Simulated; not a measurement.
## ¹⁷O NMR of the central transition in WO₃ with one atom moved

Cell: a computed structure from the Materials Project (it need not be an observed phase), relaxed with PBE at fixed cell and then changed (atom 1 (W) moved by 0.10 Å).

```cif
data_structure
_symmetry_space_group_name_H-M 'P 1'
_symmetry_Int_Tables_number 1
_cell_length_a 5.2366
_cell_length_b 5.2366
_cell_length_c 7.8992
_cell_angle_alpha 90.000
_cell_angle_beta 90.000
_cell_angle_gamma 90.000
_cell_volume 216.61
loop_
_atom_site_label
_atom_site_type_symbol
_atom_site_fract_x
_atom_site_fract_y
_atom_site_fract_z
_atom_site_occupancy
W1 W 0.00000 0.50000 0.22875 1
W2 W 0.00000 0.50000 0.71609 1
W3 W 0.50000 0.00000 0.28391 1
W4 W 0.50000 0.00000 0.78391 1
O5 O 0.29825 0.29825 0.75000 1
O6 O 0.79825 0.79825 0.25000 1
O7 O 0.29825 0.70175 0.25000 1
O8 O 0.20175 0.20175 0.25000 1
O9 O 0.79825 0.20175 0.75000 1
O10 O 0.70175 0.70175 0.75000 1
O11 O 0.20175 0.79825 0.75000 1
O12 O 0.70175 0.29825 0.25000 1
O13 O 0.00000 0.50000 0.99378 1
O14 O 0.50000 0.00000 0.50622 1
O15 O 0.00000 0.50000 0.49378 1
O16 O 0.50000 0.00000 0.00622 1
```

Atoms are numbered from 1 in the order listed; like atoms form one site, named after its first atom.

Level of theory: DFT, PBE, plane waves and PAW (field gradients read without the response of the frozen cores, which leaves them typically 4 to 6 % off), scalar-relativistic, 420 eV cutoff, Γ-centred 4×4×3 k-points, Fermi–Dirac smearing 0.02 eV.

¹⁷O has I = 5/2 and Q = -25.58 mb (Pyykkö 2018); at 9.4 T its Larmor frequency is ν₀ = 54.3 MHz. Only the quadrupole interaction is simulated: positions count from each site's isotropic chemical shift, and J coupling is left out, as are shift anisotropy and dipolar coupling, which fast spinning averages.

Simulated pattern of one O site (fast magic-angle spinning, Gaussian broadening 0.1 kHz):

(offset (kHz), height): (-2.548, 0), (-2.482, 1), (-2.415, 5), (-2.349, 8), (-2.282, 9), (-2.215, 9), (-2.149, 9), (-2.082, 10), (-2.016, 10), (-1.949, 11), (-1.883, 17), (-1.816, 29), (-1.750, 34), (-1.683, 36), (-1.617, 39), (-1.550, 43), (-1.484, 49), (-1.417, 64), (-1.350, 96), (-1.284, 98), (-1.217, 80), (-1.151, 73), (-1.084, 70), (-1.018, 69), (-0.951, 70), (-0.885, 73), (-0.818, 79), (-0.752, 93), (-0.685, 100), (-0.619, 84), (-0.552, 70), (-0.485, 63), (-0.419, 58), (-0.352, 54), (-0.286, 51), (-0.219, 48), (-0.153, 39), (-0.086, 16), (-0.020, 2), (0.047, 0)

(1) Which |C_Q| and η does the pattern imply?

Results:

(1) The pattern spans 2.32 kHz before broadening and its centre of gravity is at -0.999 kHz, which fixes P_Q; the places of the horns and steps fix η. That gives P_Q = 3.01 MHz, |C_Q| = 2.91 MHz and η = 0.44, the values that the calculation gives site O5 (2 W at 1.90 Å, angle 158°). The other sites have |C_Q| = 2.61, 2.09, 1.08, 1.54, 1.13 MHz. The sign of C_Q can't be read from the pattern.

Without spin–orbit coupling the gradients at and beside W can be off by some per cent, at some sites by more. The atoms aren't relaxed after the move (largest force 4.0 eV/Å).

Run time: the run behind this (16 atoms in its input) took 13 s (wall time) on one thread of AMD EPYC 9R14 (Zen 4), with a peak memory of 0.54 GiB. Launch command: `dft run input.yaml --threads 1 --pin off --max-ram 3072MiB --backend cpu --events-out ev --progress --plain --runs-dir out`. The host was shared with other jobs. The program was a development build.
